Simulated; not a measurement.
Level of theory: DFT PBE, scalar-relativistic, plane waves, PAW. Settings: cutoff 420 eV, Γ-centred meshes spaced at most about 0.3 Å⁻¹, and about 0.25 Å⁻¹ or finer for metals (2π included), Gaussian smearing. No spin polarisation in the final relaxations.

All energies are static (0 K, no zero-point motion).

Two forms of CuSn3 were relaxed alike.

A.

```yaml
crystal:
  lattice:
    - [3.30696, 0.00000, 0.00000]
    - [0.00000, 3.30696, 0.00000]
    - [0.00000, 0.00000, 8.56728]
  atoms:
    - { symbol: Cu, position: [0.00000, 0.00000, 0.00000] }
    - { symbol: Sn, position: [0.50000, 0.50000, 0.79871] }
    - { symbol: Sn, position: [0.00000, 0.00000, 0.50000] }
    - { symbol: Sn, position: [0.50000, 0.50000, 0.20129] }
```

B.

```yaml
crystal:
  lattice:
    - [4.64209, 0.00000, 0.00000]
    - [0.00000, 4.64209, 0.00000]
    - [0.00000, 0.00000, 4.44702]
  atoms:
    - { symbol: Cu, position: [0.50000, 0.50000, 0.50000] }
    - { symbol: Sn, position: [0.50000, 0.00000, 0.00000] }
    - { symbol: Sn, position: [0.00000, 0.00000, 0.50000] }
    - { symbol: Sn, position: [0.00000, 0.50000, 0.00000] }
```

Problem. Which is lower in energy, and by how much?

Solution. A is lower, by 124 meV/atom. A has space group P4/mmm (No. 123), 23.4 Å³/atom and no gap on its mesh; B has Cu and Sn ordered on fcc sites, space group P4/mmm (No. 123), 24.0 Å³/atom and no gap. Counting all near atoms (those within 1.25 times the shortest distance at each site; a plus sign parts nearer from farther groups; a slash parts the counts of unlike sites), A has Cu 8+4, Sn 12/4+9 and B has Cu 12, Sn 12. Even the lower one lies +0.11 eV/atom against the reference forms of the elements (uncorrected), so neither is stable at this level. Both come from invented guesses.

Cells relaxed within their symmetry can be saddle points.

Of two of the runs behind this (PBE cell relaxation; inputs of 4 atoms), the shorter took 1.8 min of wall time and the longer 5.1 min, on one thread of Intel Xeon at 2.7 GHz. Launch command: `dft run input.yaml --threads 1 --pin off --max-ram 2560MiB --backend cpu --events-out ev --progress --plain --runs-dir out`. The hosts were shared with other jobs. The program was a development build.
